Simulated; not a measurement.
NaYbSe₂ (NaFeO2-type structure)

Computed with an electronic-structure code (plane waves, PAW, 420 eV cutoff): PBE+U (U_eff = 6 eV on Yb 4f), scalar-relativistic, collinear spin, Γ-centred 8×8×8 mesh, 0.05 eV Gaussian smearing. The datasets are the program's generated set soft_2.

```xyz
4
Lattice="2.0759 1.1985 6.9212 -2.0759 1.1985 6.9212 0.0000 -2.3971 6.9212" Properties=species:S:1:pos:R:3 pbc="T T T"
Na    0.0000    0.0000   10.3817
Yb    0.0000    0.0000    0.0000
Se    0.0000    0.0000    5.3460
Se    0.0000    0.0000   15.4174
```

The start was a prototype's sites filled with these elements; the Crystallography Open Database holds the compound in this structure.

Magnetic state: ferromagnetic, site spin moments Yb 0.62; Se 0.07 μB.

Path: Γ–T–H2 | H0–L–Γ–S0 | S2–F–Γ, with Γ = (0.000, 0.000, 0.000), T = (0.500, 0.500, 0.500), H2 = (0.813, 0.187, 0.500), H0 = (0.500, -0.187, 0.187), L = (0.500, 0.000, 0.000), S0 = (0.343, -0.343, 0.000), S2 = (0.657, 0.000, 0.343), F = (0.500, 0.000, 0.500) in reciprocal vectors of the calculation's cell.

Is it a metal or an insulator, and if it has a gap, where are the band edges on this path?

A metal: bands cross the Fermi level.

Bands as a text map, energy in eV from the Fermi level (dashes), each leg drawn with the same width, + spin up, o spin down, # both:
```
  2.86 |                                             ## #      
  2.57 |                                               #       
  2.29 |                                                       
  2.00 |                                                       
  1.71 |                                                       
  1.43 |                                                       
  1.14 |                                                       
  0.86 |                                                       
  0.57 |oo                          oooooo                  ooo
  0.29 |#####ooo ooo               o o### oo              oo ##
  0.00 |++---+###o--ooooooooooooooo-#++++#+-oooooooooooooo-+##+
 -0.29 |  +     ++++              o# #    #+              ##o  
 -0.57 |ooo+     ##o##        #####oooooo#o#o          o##oo oo
 -0.86 |   o#   #oo# o###o  o#   #  o       #############   #  
 -1.14 |#############+++###################o+####+++###########
 -1.43 |      ##    #######+oooo     #   ##+########+    #o#o# 
 -1.71 |        #    #     #++++## ##     # o     #       +o+  
 -2.00 |         #    #####      o##       ####oo#         +   
 -2.29 |       oo##  o###########+            #############    
 -2.57 |     o#++  ##+#####       #o       ######         #o   
 -2.86 |    #+      +#     ##    # +#     #      ##      # +o  
 -3.14 |o###                 ####    #oo##         ##o  #   +#o
 -3.43 |+                             ++             +##      +
 -3.71 |ooooooooooooooooooooooooooooooooooooooooooooooooooooooo
 -4.00 |ooooooooooooooooooooooooooooooooooooooooooooooooooooooo
 -4.29 |++++++++++++#############+++++++++++#############++++++
 -4.57 |                                                       
 -4.86 |                                                       
        Γ      T      HH       L       Γ       SS      F      Γ
```

Formal charges Na⁺, Yb³⁺, Se²⁻ leave Yb³⁺ with an open 4f¹³ shell. The run still finds no gap: within 0.1 eV of the Fermi level the projected states are 59 % Yb 4f, 39 % Se 4p.

With a Hubbard U or exact exchange the result depends on the state in which the open shell ends, and a lower one can't be excluded. For elements this heavy, spin–orbit coupling would shift levels and gaps; it isn't included here. Site moments are of spin, integrated over atomic spheres. No antiparallel order was tried. The relaxed cell is 5 % larger in volume than the cell of this structure in the Crystallography Open Database (24.67 Å³/atom, 2003).

Time and hardware: the run behind this (4 atoms in its input, 2 SCF iterations) took 70 s on 4 threads of Intel Xeon Platinum 8259CL (Skylake/Cascade Lake), with a peak memory of 1.7 GiB. Command: `dft run input.yaml --threads 4 --pin off --max-ram 7168MiB --backend cpu --events-out ev --progress --plain --runs-dir out`. The host was shared with other jobs. The program was a development build.
